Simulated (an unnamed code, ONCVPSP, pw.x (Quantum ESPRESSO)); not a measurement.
## pw.x on sc Ta: one setting changed

Potential: optimised norm-conserving Vanderbilt (ONCV), ONCVPSP 4.0.1.1 (patched build), PBE; core [Kr] 4d10 4f14, reference 5s2 5p6 5d3 6s1 6p1; waves: 5s+6s: rc 1.45 bohr, ncon 4, nbas 7, qcut 6.9 1/bohr, 2 projectors; 5p+6p: rc 2.60 bohr, ncon 4, nbas 9, qcut 5.6 1/bohr, 2 projectors; 5d: rc 1.90 bohr, ncon 4, nbas 8, qcut 5.7 1/bohr, 2 projectors, debl 1.1 Ha; local part: polynomial inside 1.05 bohr (lpopt 5, dvloc0 -1 Ha); core correction: Teter function fitted to the true core (icmod 2), fcfact 0.55.

The reference run (k-mesh 12³, cutoffs 120/480 Ry, Fermi–Dirac 0.01 Ry, mixing_beta 0.4, conv_thr 1e-9, no spin) gives 0.03 GPa at 20.376 Å³/atom, where all-electron LAPW gives 1.79 GPa. This run, with its own iteration cap, changes ecutrho/ecutwfc to 1, a wrong or extreme entry chosen on purpose.

```
&control
  calculation='scf', prefix='x', pseudo_dir='./', outdir='./tmp', tstress=.true., disk_io='none'
/
&system
  ibrav=0, nat=1, ntyp=1, ecutwfc=120, ecutrho=120, nbnd=14,
  occupations='smearing', smearing='fd', degauss=0.01
/
&electrons
  conv_thr=1e-09, mixing_beta=0.4, electron_maxstep=70
/
ATOMIC_SPECIES
Ta 1.0 Ta.UPF
CELL_PARAMETERS angstrom
  2.73132247 0.00000000 0.00000000
  0.00000000 2.73132247 0.00000000
  0.00000000 0.00000000 2.73132247
ATOMIC_POSITIONS crystal
Ta 0.0000 0.0000 0.0000
K_POINTS automatic
12 12 12 0 0 0
```

```bash
pw.x < Ta.scf.in > Ta.scf.out
```

Question: How does the run end?

Answer: It stops with "set_cutoff: ecutrho <= ecutwfc?!?".

```
Error in routine set_cutoff (1):
     ecutrho <= ecutwfc?!?
```

The run took about 0.1 s on one core of a shared host (Neoverse-N1, 64 threads, 124 GiB, load 59).

Quantum ESPRESSO was version 7.5.
